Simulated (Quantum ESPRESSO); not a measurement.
The system is Ni2C, a slab with vacuum.

```xyz
6
Lattice="2.4920 0.0000 0.0000 -1.2460 2.1581 0.0000 0.0000 0.0000 22.1020" Properties=species:S:1:pos:R:3 pbc="T T T"
Ni    0.0000    0.0000    6.5000
Ni    0.0000    1.4388    8.5340
Ni    1.2460    0.7194   10.5680
Ni    0.0000    0.0000   12.6020
C     0.0000    0.0000   15.6020
C     0.0000    1.4388   15.6020
```

The cell was built by a generator and needn't be a form met in nature.

Base run:

| Quantity | Value |
| --- | --- |
| Program | Quantum ESPRESSO 7.5 |
| Functional | vdW-DF-cx |
| Potentials or basis | SSSP 1.3 efficiency PBE |
| Cutoff | 748 eV |
| Density cutoff | 5987 eV |
| k mesh | 10 × 10 × 1 |
| Occupations | cold, width 0.15 eV |
| Spin | collinear spin, ferromagnetic start |
| Starting moments | [1.0, 1.0, 1.0, 1.0, 0.0, 0.0] μB |

Its results: band gap on the k mesh none (metal or under the smearing width); net moment 2.87 μB per cell; site moments Ni +0.77, +0.74; C -0.00, +0.00 μB; largest force 0.507 eV/Å.

Q: After a change of settings the same cell gave: band gap on the k mesh none (metal or under the smearing width); net moment 2.67 μB per cell; site moments Ni +0.70, +0.72, +0.68; C -0.00, +0.00 μB; largest force 0.773 eV/Å. Which change was it?
A. functional from vdW-DF-cx to optB86b-vdW
B. functional from vdW-DF-cx to PBE
C. functional from vdW-DF-cx to PBE; dispersion from none to D3(BJ)
D. functional from vdW-DF-cx to LDA; potentials or basis from SSSP 1.3 efficiency PBE to PseudoDojo 0.4.1 SR LDA standard; cutoff from 748 eV to 1333 eV; density cutoff from 5987 eV to 5333 eV

A: D.

Caveats: the potentials were made for another functional, which shifts forces and pressure (some runs).

Not every run made on this cell is shown here.

Run times: 6 timed runs behind this (inputs of 6 atoms) took 6.3 to 19 min of wall time each (median 8.9 min), on one thread of Intel Xeon 6975P-C (Granite Rapids) or Intel Xeon Platinum 8259CL (Skylake/Cascade Lake). Of these: LDA single point, 6.3 min; PBE+D3(BJ) single point, 8.3 min; PBE single point, 8.8 min; optB86b-vdW single point, 9 min; vdW-DF-cx single point, 19 min. Launch command: `OMP_NUM_THREADS=1 pw.x -in pw.in > pw.out`. The times give a sense of scale, and aren't a controlled comparison. The hosts were shared with other jobs, which can slow a run.
